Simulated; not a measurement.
**PrTaH2, before and after**

Recipe of this trial structure of PrTaH2: random cell by space group and Wyckoff sites (P6mm, No. 183). The dimensions are guesses.

start.cif

```cif
data_structure
_symmetry_space_group_name_H-M 'P 1'
_symmetry_Int_Tables_number 1
_cell_length_a 4.0505
_cell_length_b 4.0505
_cell_length_c 4.8689
_cell_angle_alpha 90.000
_cell_angle_beta 90.000
_cell_angle_gamma 120.000
_cell_volume 69.18
loop_
_atom_site_label
_atom_site_type_symbol
_atom_site_fract_x
_atom_site_fract_y
_atom_site_fract_z
_atom_site_occupancy
Pr1 Pr 0.00000 0.00000 0.89418 1
Ta1 Ta 0.00000 0.00000 0.42199 1
H1 H 0.33333 0.66667 0.81133 1
H2 H 0.66667 0.33333 0.81133 1
```

These are results of DFT PBE, scalar-relativistic, plane waves, PAW, and for the lanthanide a 4f-in-core norm-conserving potential, in the program, not measurements. Cutoff 660 eV, Gaussian smearing, Γ-centred meshes. Cell and atoms relax first on a coarse mesh and then on a finer one. In between, the cell is made exact in the group found at 0.06 Å. In metals the finer mesh still leaves noise of several meV/atom or more. The steps can't lower the symmetry of their start. No spin polarisation.

end.cif

```cif
data_structure
_symmetry_space_group_name_H-M 'P 1'
_symmetry_Int_Tables_number 1
_cell_length_a 3.2842
_cell_length_b 3.2842
_cell_length_c 6.3974
_cell_angle_alpha 90.000
_cell_angle_beta 90.000
_cell_angle_gamma 120.000
_cell_volume 59.76
loop_
_atom_site_label
_atom_site_type_symbol
_atom_site_fract_x
_atom_site_fract_y
_atom_site_fract_z
_atom_site_occupancy
Pr1 Pr 0.00000 0.00000 0.08940 1
Ta1 Ta 0.00000 0.00000 0.57072 1
H1 H 0.33333 0.66667 0.63935 1
H2 H 0.66667 0.33333 0.63935 1
```

The symmetry stays P6mm (No. 183). The volume per atom shrinks by 13.6 %, from 17.3 to 14.9 Å³. The shortest distance goes from 2.30 Å (Pr–Ta) to 1.90 Å (H–H). The ratio c/a of the conventional cell changes by a factor of 1.62. The energy falls by about 1.3 eV/atom (the start's value is from the coarse mesh). The end is written in a standard setting, so origin, axes and order of atoms can differ from the start's.

- Volume per atom: 14.94 Å³
- Density: 9.00 g/cm³
- Formation energy: +0.28 eV/atom
- Gap on the 18×18×8 mesh of the 4-atom cell: 0 eV (a metal)

Formation energies are uncorrected and refer to the elements' standard structures at the same level (H₂ as a molecule). A positive value: parting into the elements would lower its energy.

The last run used Gaussian smearing of 0.10 eV. These runs have no spin–orbit coupling, which can matter for Ta. With hydrogen, zero-point motion can shift formation energies by some tens of meV/atom. Symmetry constrained the relaxation, so the result can be a saddle point. In all, the 3 runs took 6.4 min on 1 thread of Arm Neoverse V1 (shared host). Another cell of PrTaH2 relaxed alike, in P4/mmm, lies 235 meV/atom lower, so this cell isn't the stable form at this level.

The lanthanide is trivalent by construction, without f bands, f moments or other valences. The reference runs of the other elements, and any phases without the lanthanide, used 420 eV, which shifts energies against them by under 10 meV/atom. The lanthanide's reference is the lowest of its hcp, dhcp and fcc cells.
